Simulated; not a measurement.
# LaI2 (I4/mmm): the equilibrium volume

Aim: the volume at which the pressure of LaI2 (I4/mmm) vanishes. The cell was built by placing the elements on the sites of a structure type; the runs don't test whether it is the stable form.

Method: DFT PBE, scalar-relativistic, plane waves, PAW.

## 1. Starting point

It takes space group I4/mmm (No. 139, tetragonal). Conventional cell: a = 4.459 Å, b = 4.459 Å, c = 10.914 Å, α = 90.00°, β = 90.00°, γ = 90.00°. La (site symmetry 4/mmm) is surrounded by 10 I at 3.63 to 3.66 Å. I (site symmetry 4mm) is surrounded by 5 I at 3.60 to 3.66 Å and 5 La at 3.63 to 3.66 Å.

Coordinates:

```cif
data_structure
_symmetry_space_group_name_H-M 'I4/mmm'
_symmetry_Int_Tables_number 139
_cell_length_a 4.4593
_cell_length_b 4.4593
_cell_length_c 10.9143
_cell_angle_alpha 90.000
_cell_angle_beta 90.000
_cell_angle_gamma 90.000
_cell_volume 217.04
loop_
_atom_site_label
_atom_site_type_symbol
_atom_site_symmetry_multiplicity
_atom_site_Wyckoff_symbol
_atom_site_fract_x
_atom_site_fract_y
_atom_site_fract_z
_atom_site_occupancy
La1 La 2 a 0.00000 0.00000 0.00000 1
I1 I 4 e 0.00000 0.00000 0.33530 1
```

## 2. At the starting volume (PBE, 6×6×6 mesh)

Input file input.yaml:

```yaml
crystal:
  lattice:
    - [-2.22965416, 2.22965416, 5.45717313]
    - [2.22965416, -2.22965416, 5.45717313]
    - [2.22965416, 2.22965416, -5.45717313]
  atoms:
    - { symbol: La, position: [0.0, 0.0, 0.0] }
    - { symbol: I, position: [0.3353, 0.3353, 0.0] }
    - { symbol: I, position: [0.6647, 0.6647, 0.0] }
basis:
  ecutwfc: 420
kpoints:
  mp_grid: { grid: [6, 6, 6] }
hamiltonian:
  xc: pbe
scf:
  occupations: { method: gaussian, width: 0.1 }
output:
  forces: true
  stress: true
  eigenvalues: true
```

Started as:

```console
$ dft run input.yaml --threads 8 --pin off --max-ram 14336MiB --backend cpu --events-out ev --progress --plain --runs-dir out
```

The program printed:

```text
Warning: RAYON_NUM_THREADS=8 ignored (pool sized by the plan → 8); use --threads N
Engine: dft, aarch64-unknown-linux-gnu
Pseudopotentials: kind: paw
Pseudopotential: La, paw, valence charge 11, recommended cutoff 420 eV (normal), La.paw
Pseudopotential: I, paw, valence charge 17, recommended cutoff 420 eV (normal), I.paw
Functional definition: PBE
  parameter kappa = 0.804
  parameter beta = 0.06672455060314922
  exchange = pbe_x(kappa = kappa, mu = beta*pi^2/3)
  correlation = pbe_c(beta = beta)
Crystal: 3 atoms, lattice volume = 108.518 Å³
Basis set: ecut = 420 eV, 2131 PW (Γ), exchange–correlation on 90×90×90 points (8 copies of the dense FFT grid, shifted against one another)
Bands: 27, of which v1, the nominal top of the filled ones, is band 23 counted from 1 (22 counted from 0)
Symmetry: 16 space group operations
Space group: I4/mmm (ITA 139), of the structure as read, at distance tolerance 4.8e-5 Å
k-points: 30 of 216
Non-local potential: La, projectors of the file, l = 0: 3, l = 1: 2, l = 2: 2, l = 3: 3
Non-local potential: I, projectors of the file, l = 0: 2, l = 1: 2, l = 2: 2, l = 3: 2
PAW form: soft (Blöchl's): semilocal exchange-correlation on the pseudo side does not see the compensation charge
PAW one-centre angular grid: La, 590 points (default); XC on 64 Gauss nodes
PAW one-centre angular grid: I, 590 points (default); XC on 64 Gauss nodes
Initial density: superposition of atomic densities (neutral atoms: chi_scale 0, normalization atom), corrected by the library's trained network
Initial wavefunctions: pseudopotential atomic-orbital guess
Functional: x = pbe(κ = 0.804, μ = 0.2195149727645171), c = pbe(β = 0.06672455060314922)
SCF iter   1: F=—  HF=-21279.409847 eV  |F-HF|=—  |Δ(HF+E_count)|=         —  Δρ=3.99e-3  dr2=3.48e-2  ethr=1.77e-3  ⟨swp⟩=6.5  Hψ=3312  notcnv=0
preconditioner: auto → Resta (q_TF=auto, 2.356 Å⁻¹)  ε∞=9.1  [insulator: Δε(μ)=0.117 eV  Ē_g=4.505 eV  σ=0.100 eV  W_gap=0.53  n_scr=32 (ndim 8)  ℏωp=12.9 eV  f_vac=0.000  D(μ)=2.71/eV (n_scr^D=14)  ε∞_Penn≈9.1]
SCF iter   2: F=—  HF=-21279.404183 eV  |F-HF|=—  |Δ(HF+E_count)|=   5.66e-3  Δρ=2.36e-3  dr2=8.31e-3  ethr=7.72e-5  ⟨swp⟩=2.3  Hψ=1573  notcnv=0
preconditioner: auto → Kerker (q_TF=auto, 2.356 Å⁻¹)  [metal: Δε(μ)=0.028 eV  Ē_g=6.583 eV  σ=0.100 eV  W_gap=0.15  n_scr=32 (ndim 8)  ℏωp=14.5 eV  f_vac=0.000  D(μ)=3.39/eV (n_scr^D=32)]
SCF iter   3: F=—  HF=-21279.403944 eV  |F-HF|=—  |Δ(HF+E_count)|=   2.40e-4  Δρ=1.31e-3  dr2=3.51e-3  ethr=1.85e-5  ⟨swp⟩=2.1  Hψ=933  notcnv=0
SCF iter   4: F=—  HF=-21279.403766 eV  |F-HF|=—  |Δ(HF+E_count)|=   1.78e-4  Δρ=2.92e-4  dr2=1.29e-4  ethr=7.81e-6  ⟨swp⟩=2.0  Hψ=1018  notcnv=0
SCF iter   5: F=—  HF=-21279.403787 eV  |F-HF|=—  |Δ(HF+E_count)|=   2.10e-5  Δρ=1.36e-4  dr2=1.97e-5  ethr=2.87e-7  ⟨swp⟩=2.7  Hψ=1351  notcnv=0
SCF iter   6: F=—  HF=-21279.403814 eV  |F-HF|=—  |Δ(HF+E_count)|=   2.76e-5  Δρ=4.13e-5  dr2=2.14e-6  ethr=4.38e-8  ⟨swp⟩=2.2  Hψ=1534  notcnv=0
SCF iter   7: F=—  HF=-21279.403815 eV  |F-HF|=—  |Δ(HF+E_count)|=   6.64e-7  Δρ=1.75e-5  dr2=4.16e-7  ethr=4.76e-9  ⟨swp⟩=2.2  Hψ=1197  notcnv=0
SCF iter   8: F=-21279.403815 eV  HF=-21279.403815 eV  |F-HF|=6.77e-10  |Δ(HF+E_count)|=   1.81e-9  Δρ=2.89e-6  dr2=1.10e-8  ethr=2.22e-10  ⟨swp⟩=8.6  Hψ=4063  notcnv=0
SCF 1 converged in 8 iterations: F = -21279.403815 eV  dr2 = 1.10e-8
SCF converged after 8 iterations
Free energy (F): -21279.403815 eV
Harris-Foulkes:  -21279.403815 eV  (|F-HF|=6.77e-10)
Internal energy: -21279.388056 eV  (E = F + TS)
E sigma→0 (E₀):  -21279.395936 eV
Entropy (-TS):   -0.015759 eV (-5.253 meV/atom)
Fermi energy:    10.582730 eV
--- Per-component energies (eV) ---
  E_band       = -743.195183
  E_kinetic    = 565.501000
  E_local      = -4078.032848  (includes V_loc(G=0)·N_el)
  E_nonlocal   = -83.495847
  E_hartree    = 2076.788381
  E_xc         = -393.592819
  E_vxc        = -402.425161  (∫ρ·V_xc dr)
  E_paw        = -15050.508480  (= ΣΔE_a)
  E_vpaw       = -898.317549  (= ΣTr[D̂ρ^β])
  E_aug_tail   = -0.000045  (compensation charges beyond the density's cutoff)
  E_ewald      = -4316.047397
  E_smearing   = -0.015759  (= −TS)
  E_closure    = 0.000000  (closes the sum)
  Σ components = -21279.403815   (vs F -21279.403815, Δ=0.00e0)
--- Forces (eV/Å), atoms counted from 1 ---
  atom   1  La    -0.00000000     0.00000000    -0.00000000
  atom   2  I     -0.00000000    -0.00000000     0.64981499
  atom   3  I      0.00000000    -0.00000000    -0.64981499
  max |Σ_I F_I| component: 1.11e-16 eV/Å
--- Stress (GPa, compression-positive) ---
       -3.189272       0.000000       0.000000
        0.000000      -3.189272      -0.000000
       -0.000000      -0.000000      -0.990065
  P = ⅓ Tr σ = -2.4562 GPa (-24.562 kbar)
--- Band table (eV; the first three rows and the last of 30) ---
  k-point 0: bands = ["-36.0252", "-36.0230", "-36.0221", "-36.0221", "-36.0205", "-36.0205", "-36.0185", "-36.0147", "-36.0140", "-36.0125", "-23.8337", "-7.6153", "-7.3873", "-7.3873", "-4.4461", "-2.9353", "4.4984", "5.8748", "5.8748", "7.4912", "7.5467", "7.5467", "9.5014", "10.7441", "10.9257", "10.9290", "10.9423"]
  k-point 1: bands = ["-36.0253", "-36.0229", "-36.0222", "-36.0216", "-36.0215", "-36.0204", "-36.0177", "-36.0150", "-36.0137", "-36.0126", "-23.8299", "-7.6027", "-7.4492", "-7.4214", "-4.2248", "-3.0606", "4.6344", "5.4394", "6.0787", "6.4468", "7.2473", "7.7968", "10.2573", "10.8940", "10.9120", "10.9272", "10.9340"]
  k-point 2: bands = ["-36.0255", "-36.0227", "-36.0225", "-36.0223", "-36.0204", "-36.0203", "-36.0169", "-36.0159", "-36.0131", "-36.0128", "-23.8225", "-7.5863", "-7.5170", "-7.4890", "-3.8609", "-3.2534", "4.4371", "4.7680", "5.7681", "6.3271", "6.9682", "8.0656", "10.7455", "10.8570", "10.9604", "10.9755", "11.0174"]
  k-point 29: bands = ["-36.0263", "-36.0229", "-36.0229", "-36.0219", "-36.0197", "-36.0197", "-36.0185", "-36.0147", "-36.0141", "-36.0124", "-23.8333", "-7.6930", "-7.3899", "-7.3899", "-3.9495", "-3.4208", "5.3441", "5.9086", "5.9086", "6.8038", "7.7727", "7.7727", "9.2665", "10.3286", "10.8565", "10.8925", "10.8925"]
```

Run time: 1.1 s. Hardware: 8 threads of Arm Neoverse V1, shared host; peak memory 0.57 GiB.

Read off: volume 36.173 Å³/atom, pressure -2.46 GPa, a metal on this mesh.

## 3. Full relaxation (PBE, 6×6×6 mesh)

input.yaml, as its differences from that of step 2:

```diff
@@ -21 +21,6 @@
   eigenvalues: true
+relax:
+  adjacent_minimum: "off"
+  f_tol: 0.05
+  max_steps: 80
+  cell: { stress_tol: 0.5 }
```

Started as:

```console
$ dft run input.yaml --threads 8 --pin off --max-ram 14336MiB --backend cpu --events-out ev --progress --plain --runs-dir out
```

The program printed:

```text
Warning: RAYON_NUM_THREADS=8 ignored (pool sized by the plan → 8); use --threads N
[... 9 set-up lines as earlier in the session ...]
Crystal: 3 atoms, lattice volume = 108.518 Å³
Basis set: ecut = 420 eV, 2131 PW (Γ), exchange–correlation on 90×90×90 points (8 copies of the dense FFT grid, shifted against one another)
Bands: 27, of which v1, the nominal top of the filled ones, is band 23 counted from 1 (22 counted from 0)
[... 2 set-up lines as earlier in the session ...]
k-points: 30 of 216
[... 8 set-up lines as earlier in the session ...]
SCF iter   1: F=—  HF=-21279.409847 eV  |F-HF|=—  |Δ(HF+E_count)|=         —  Δρ=3.99e-3  dr2=3.48e-2  ethr=1.77e-3  ⟨swp⟩=6.5  Hψ=3312  notcnv=0
preconditioner: auto → Resta (q_TF=auto, 2.356 Å⁻¹)  ε∞=9.1  [insulator: Δε(μ)=0.117 eV  Ē_g=4.505 eV  σ=0.100 eV  W_gap=0.53  n_scr=32 (ndim 8)  ℏωp=12.9 eV  f_vac=0.000  D(μ)=2.71/eV (n_scr^D=14)  ε∞_Penn≈9.1]
SCF iter   2: F=—  HF=-21279.404183 eV  |F-HF|=—  |Δ(HF+E_count)|=   5.66e-3  Δρ=2.36e-3  dr2=8.31e-3  ethr=7.72e-5  ⟨swp⟩=2.3  Hψ=1573  notcnv=0
preconditioner: auto → Kerker (q_TF=auto, 2.356 Å⁻¹)  [metal: Δε(μ)=0.028 eV  Ē_g=6.583 eV  σ=0.100 eV  W_gap=0.15  n_scr=32 (ndim 8)  ℏωp=14.5 eV  f_vac=0.000  D(μ)=3.39/eV (n_scr^D=32)]
SCF iter   3: F=—  HF=-21279.403944 eV  |F-HF|=—  |Δ(HF+E_count)|=   2.40e-4  Δρ=1.31e-3  dr2=3.51e-3  ethr=1.85e-5  ⟨swp⟩=2.1  Hψ=933  notcnv=0
SCF iter   4: F=—  HF=-21279.403766 eV  |F-HF|=—  |Δ(HF+E_count)|=   1.78e-4  Δρ=2.92e-4  dr2=1.29e-4  ethr=7.81e-6  ⟨swp⟩=2.0  Hψ=1018  notcnv=0
SCF iter   5: F=—  HF=-21279.403787 eV  |F-HF|=—  |Δ(HF+E_count)|=   2.10e-5  Δρ=1.36e-4  dr2=1.97e-5  ethr=2.87e-7  ⟨swp⟩=2.7  Hψ=1351  notcnv=0
SCF iter   6: F=—  HF=-21279.403814 eV  |F-HF|=—  |Δ(HF+E_count)|=   2.76e-5  Δρ=4.13e-5  dr2=2.14e-6  ethr=4.38e-8  ⟨swp⟩=2.2  Hψ=1534  notcnv=0
SCF iter   7: F=—  HF=-21279.403815 eV  |F-HF|=—  |Δ(HF+E_count)|=   6.64e-7  Δρ=1.75e-5  dr2=4.16e-7  ethr=4.76e-9  ⟨swp⟩=2.2  Hψ=1197  notcnv=0
SCF iter   8: F=-21279.403815 eV  HF=-21279.403815 eV  |F-HF|=6.77e-10  |Δ(HF+E_count)|=   1.81e-9  Δρ=2.89e-6  dr2=1.10e-8  ethr=2.22e-10  ⟨swp⟩=8.6  Hψ=4063  notcnv=0
SCF 1 converged in 8 iterations: F = -21279.403815 eV  dr2 = 1.10e-8
relax step   1: F+E_penalty+E_count = -21279.40381493 eV  Δ(F+E_penalty+E_count) = +0.000e0 eV  max|allowed force component| = 6.498e-1 eV/Å  Δτ_max = 0.0000 Å  P = -2.456 GPa  Ω = 108.518 Å³  (8 SCF iters, dr2 threshold 1.00e-7 eV, accepted)
[... from here on, the SCF cycles and remarks between the steps are left out ...]
relax step   2: F+E_penalty+E_count = -21279.57983198 eV  Δ(F+E_penalty+E_count) = -1.760e-1 eV  max|allowed force component| = 3.578e-1 eV/Å  Δτ_max = 0.1326 Å  P = +0.039 GPa  Ω = 101.239 Å³  energy of the carried Pulay correction = +6.206e-4 eV  (8 SCF iters, dr2 threshold 3.00e-7 eV, accepted)
relax step   3: F+E_penalty+E_count = -21279.73726867 eV  Δ(F+E_penalty+E_count) = -1.574e-1 eV  max|allowed force component| = 2.563e-1 eV/Å  Δτ_max = 0.0380 Å  P = +1.928 GPa  Ω = 97.633 Å³  energy of the carried Pulay correction = +9.443e-4 eV  (7 SCF iters, dr2 threshold 3.00e-7 eV, accepted)
relax step   4: F+E_penalty+E_count = -21279.86713822 eV  Δ(F+E_penalty+E_count) = -1.299e-1 eV  max|allowed force component| = 1.512e-1 eV/Å  Δτ_max = 0.0350 Å  P = +1.912 GPa  Ω = 99.116 Å³  energy of the carried Pulay correction = +8.098e-4 eV  (7 SCF iters, dr2 threshold 3.00e-7 eV, accepted)
relax step   5: F+E_penalty+E_count = -21279.97673333 eV  Δ(F+E_penalty+E_count) = -1.096e-1 eV  max|allowed force component| = 5.266e-2 eV/Å  Δτ_max = 0.0185 Å  P = +0.991 GPa  Ω = 102.144 Å³  energy of the carried Pulay correction = +5.411e-4 eV  (7 SCF iters, dr2 threshold 3.00e-7 eV, accepted)
relax step   6: F+E_penalty+E_count = -21280.05259706 eV  Δ(F+E_penalty+E_count) = -7.586e-2 eV  max|allowed force component| = 5.258e-2 eV/Å  Δτ_max = 0.0369 Å  P = +0.630 GPa  Ω = 104.430 Å³  energy of the carried Pulay correction = +3.433e-4 eV  (8 SCF iters, dr2 threshold 3.00e-7 eV, accepted)
relax step   7: F+E_penalty+E_count = -21280.07635259 eV  Δ(F+E_penalty+E_count) = -2.376e-2 eV  max|allowed force component| = 8.121e-3 eV/Å  Δτ_max = 0.0446 Å  P = -0.120 GPa  Ω = 107.687 Å³  energy of the carried Pulay correction = +6.877e-5 eV  (7 SCF iters, dr2 threshold 3.00e-7 eV, accepted)
relax step   8: F+E_penalty+E_count = -21280.12729336 eV  Δ(F+E_penalty+E_count) = -5.094e-2 eV  max|allowed force component| = 1.256e-2 eV/Å  Δτ_max = 0.0000 Å  P = +0.615 GPa  Ω = 107.687 Å³  stress off target by 1.68e0 GPa  SCF on the basis re-selected at this cell (its energy is not comparable with the rows above)  (7 SCF iters)
relax step   9: F+E_penalty+E_count = -21280.15242111 eV  Δ(F+E_penalty+E_count) = -2.513e-2 eV  max|allowed force component| = 4.529e-2 eV/Å  Δτ_max = 0.0230 Å  P = +0.400 GPa  Ω = 109.884 Å³  energy of the carried Pulay correction = -1.778e-4 eV  (7 SCF iters, dr2 threshold 3.00e-7 eV, accepted)
relax step  10: F+E_penalty+E_count = -21280.16668955 eV  Δ(F+E_penalty+E_count) = -1.427e-2 eV  max|allowed force component| = 2.180e-1 eV/Å  Δτ_max = 0.0810 Å  P = +0.609 GPa  Ω = 114.381 Å³  energy of the carried Pulay correction = -5.300e-4 eV  (7 SCF iters, dr2 threshold 3.00e-7 eV, accepted)
relax step  11: F+E_penalty+E_count = -21280.18365928 eV  Δ(F+E_penalty+E_count) = -1.697e-2 eV  max|allowed force component| = 7.173e-2 eV/Å  Δτ_max = 0.0254 Å  P = +0.205 GPa  Ω = 118.067 Å³  energy of the carried Pulay correction = -8.087e-4 eV  (7 SCF iters, dr2 threshold 3.00e-7 eV, accepted)
relax step  12: F+E_penalty+E_count = -21280.18510560 eV  Δ(F+E_penalty+E_count) = -1.446e-3 eV  max|allowed force component| = 7.549e-3 eV/Å  Δτ_max = 0.0205 Å  P = -0.078 GPa  Ω = 120.897 Å³  energy of the carried Pulay correction = -1.016e-3 eV  (7 SCF iters, dr2 threshold 3.00e-7 eV, accepted)
relax step  13: F+E_penalty+E_count = -21280.18941203 eV  Δ(F+E_penalty+E_count) = -4.306e-3 eV  max|allowed force component| = 7.567e-3 eV/Å  Δτ_max = 0.0000 Å  P = -0.002 GPa  Ω = 120.897 Å³  stress off target by 6.40e-2 GPa  SCF on the basis re-selected at this cell (its energy is not comparable with the rows above)  (7 SCF iters)
basis re-selected at this cell: Δ(F+E_penalty+E_count) = -4.306e-3 eV, ΔP = +0.076 GPa vs the last step (what re-selecting the basis moved, of the pressure what is left beyond the Pulay correction that the steps carried, after the strain that the cell walked since its last selection, with what the two solves' SCF thresholds leave and, on support functions, any second-order correction that the steps lacked; it is no measure of the basis error at this ecutwfc). The dense FFT grid was sized anew with the basis: this SCF ran on 60×60×60 points, the steps before it on 50×50×50, so part of this shift can come from that change (see relax.cell in the input reference). This SCF's stress stands 6.40e-2 GPa from its target on what of the cell is left free (relax.cell.stress_tol is 5.00e-1 GPa) and its largest allowed force component is 7.57e-3 eV/Å (relax.f_tol is 5.00e-2 eV/Å): within both
SCF converged after 7 iterations
Free energy (F): -21280.189412 eV
Harris-Foulkes:  -21280.189412 eV  (|F-HF|=5.09e-11)
Internal energy: -21280.177196 eV  (E = F + TS)
E sigma→0 (E₀):  -21280.183304 eV
Entropy (-TS):   -0.012216 eV (-4.072 meV/atom)
Fermi energy:    8.616972 eV
--- Per-component energies (eV) ---
  E_band       = -813.416994
  E_kinetic    = 569.649701
  E_local      = -4725.225902  (includes V_loc(G=0)·N_el)
  E_nonlocal   = -85.079510
  E_hartree    = 2365.200351
  E_xc         = -395.461608
  E_vxc        = -404.837387  (∫ρ·V_xc dr)
  E_paw        = -15050.034979  (= ΣΔE_a)
  E_vpaw       = -898.325336  (= ΣTr[D̂ρ^β])
  E_aug_tail   = -0.000017  (compensation charges beyond the density's cutoff)
  E_ewald      = -3959.225233
  E_smearing   = -0.012216  (= −TS)
  E_closure    = -0.000000  (closes the sum)
  Σ components = -21280.189412   (vs F -21280.189412, Δ=0.00e0)
--- Forces (eV/Å), atoms counted from 1 ---
  atom   1  La     0.00000000     0.00000000     0.00000000
  atom   2  I      0.00000000    -0.00000000     0.00756738
  atom   3  I      0.00000000     0.00000000    -0.00756738
  max |Σ_I F_I| component: 1.73e-18 eV/Å
--- Stress (GPa, compression-positive) ---
       -0.035461      -0.000000       0.000000
       -0.000000      -0.035461       0.000000
        0.000000      -0.000000       0.063959
  P = ⅓ Tr σ = -0.0023 GPa (-0.023 kbar)
--- Band table (eV; the first three rows and the last of 30) ---
  k-point 0: bands = ["-37.6171", "-37.6171", "-37.6139", "-37.6139", "-37.6043", "-37.6043", "-37.6039", "-37.6039", "-37.6013", "-37.5996", "-25.1114", "-9.1267", "-8.5552", "-8.5552", "-5.7518", "-5.0791", "2.9997", "5.3898", "5.3898", "5.7285", "5.7610", "5.7610", "7.3732", "9.2782", "9.3430", "9.5529", "9.5529"]
[... 3 lines left out ...]
--- Relaxed structure (11 steps of the walk, 11 accepted, 2 SCFs on fresh bases) ---
  F+E_penalty+E_count = -21280.18941203 eV   max|allowed force component| = 7.567e-3 eV/Å   (the final SCF, on the basis selected at the relaxed cell)
  cell:  # Å, volume = 120.8971 Å³
    - [-1.9817590401009848, 1.9817590401009848, 7.695807614480965]
    - [1.9817590401009848, -1.9817590401009848, 7.695807614480965]
    - [1.9817590401009848, 1.9817590401009848, -7.695807614480965]
  atoms:
    - { symbol: La, position: [-8.476786715526991e-19, -8.476786715526991e-19, -4.948737718013872e-36] }
    - { symbol: I, position: [0.3770296263123235, 0.3770296263123235, -1.8624828254835105e-36] }
    - { symbol: I, position: [0.6229703736876763, 0.6229703736876763, 2.467953893727744e-36] }
```

Run time: 16 s. Hardware: 8 threads of Arm Neoverse V1, shared host; peak memory 0.72 GiB.

The steps of the relaxation:

```
step  energy from step 1 (meV/atom)  largest force component (eV/Å)  pressure (GPa)  volume (Å³/atom)
   1                            0.0                           0.650           -2.46            36.173
   2                          -58.7                           0.358            0.04            33.746
   3                         -111.2                           0.256            1.93            32.544
   4                         -154.4                           0.151            1.91            33.039
   5                         -191.0                           0.053            0.99            34.048
   6                         -216.3                           0.053            0.63            34.810
   7                         -224.2                           0.008           -0.12            35.896
   8                         -241.2                           0.013            0.61            35.896
   9                         -249.5                           0.045            0.40            36.628
  10                         -254.3                           0.218            0.61            38.127
  11                         -259.9                           0.072            0.20            39.356
  12                         -260.4                           0.008           -0.08            40.299
  13                         -261.9                           0.008            0.00            40.299
```

Step 1 is the start. Step 8 repeats a cell on a basis chosen anew, so the energy can jump there without a move. Step 13 repeats the geometry before it on a plane-wave basis chosen anew for the final cell, which shifts the energy by -1.4 meV/atom.

This gives: volume 40.299 Å³/atom, pressure 0.00 GPa, metallic.

[end of part 1 of 2]
